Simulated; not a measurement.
Level of theory: DFT PBE, scalar-relativistic, plane waves, PAW. Settings: cutoff 420 eV, Γ-centred meshes spaced at most about 0.3 Å⁻¹, and about 0.25 Å⁻¹ or finer for metals (2π included), Gaussian smearing. Collinear spin in cells that started with moments and kept them past the coarse steps, no spin elsewhere.

Temperature and zero-point effects are left out. All come from trial cells, and lower structures may exist.

Question: Which of these relaxed structures of ZrNbTe₃ is the lowest in energy?
A.

Space group Pm-3m (No. 221). a = 5.538 Å, b = 5.538 Å, c = 5.538 Å, α = 90.00°, β = 90.00°, γ = 90.00°
```json
{"atom": "Zr", "site": "1b", "symmetry": "m-3m", "x": "0.5000", "y": "0.5000", "z": "0.5000"}
{"atom": "Nb", "site": "1a", "symmetry": "m-3m", "x": "0.0000", "y": "0.0000", "z": "0.0000"}
{"atom": "Te", "site": "3c", "symmetry": "4/mm.m", "x": "0.5000", "y": "0.0000", "z": "0.5000"}
```

B.

Space group R-3m:H (No. 166). a = 6.717 Å, b = 6.717 Å, c = 12.348 Å, α = 90.00°, β = 90.00°, γ = 120.00°
```json
{"atom": "Zr", "site": "3b", "symmetry": "-3m", "x": "0.3333", "y": "0.6667", "z": "0.1667"}
{"atom": "Nb", "site": "3a", "symmetry": "-3m", "x": "0.0000", "y": "0.0000", "z": "0.0000"}
{"atom": "Te", "site": "9e", "symmetry": ".2/m", "x": "0.1667", "y": "0.3333", "z": "0.3333"}
```

C.

Space group P4mm (No. 99). a = 5.175 Å, b = 5.175 Å, c = 7.293 Å, α = 90.00°, β = 90.00°, γ = 90.00°
```json
{"atom": "Zr", "site": "1b", "symmetry": "4mm", "x": "0.5000", "y": "0.5000", "z": "0.2925"}
{"atom": "Nb", "site": "1a", "symmetry": "4mm", "x": "0.0000", "y": "0.0000", "z": "0.2790"}
{"atom": "Te", "site": "1b", "symmetry": "4mm", "x": "0.5000", "y": "0.5000", "z": "0.9339"}
{"atom": "Te", "site": "2c", "symmetry": "2mm.", "x": "0.5000", "y": "0.0000", "z": "0.4595"}
```

D.

Space group Pm-3m (No. 221). a = 5.381 Å, b = 5.381 Å, c = 5.381 Å, α = 90.00°, β = 90.00°, γ = 90.00°
```csv
atom,site,symmetry,x,y,z
Zr,1a,m-3m,0.0000,0.0000,0.0000
Nb,1b,m-3m,0.5000,0.5000,0.5000
Te,3c,4/mm.m,0.0000,0.5000,0.5000
```

Answer: C. It has space group P4mm (No. 99); the next, D, with the cubic perovskite type, space group Pm-3m (No. 221), lies 0.47 eV/atom higher. Largest moments: C 1.7 μB, D 1.7 μB, B 2.8 μB, A 3.2 μB. Counting Te atoms around Nb and Zr (those within 1.25 times the shortest such distance or 1.15 times the sum of covalent radii; a plus sign parts nearer from farther groups; the shortest distance is added where it is long for a bond), the lowest has Zr 1+4, Nb 4 and the next has Zr 12 from 3.8 Å, Nb 6.

Weakly bound directions are ill-defined at this level, which has no dispersion term (P4mm), and this can change margins and order among such cells. These runs have no spin–orbit coupling, which can matter for Te. The magnetic state reached may not be the lowest. Cells relaxed within their symmetry can be saddle points. Some structure types and database cells were kept out of the candidates from the start, so a known form may be missing.

Cost: 4 of the runs behind this (PBE cell relaxation; inputs of 5 atoms) took 55 s to 2.2 min of wall time each, on one thread of AMD EPYC 9R45 (Zen 5). Launch command: `dft run input.yaml --threads 1 --pin off --max-ram 2560MiB --backend cpu --events-out ev --progress --plain --runs-dir out`. The hosts were shared with other jobs. The program was a development build.
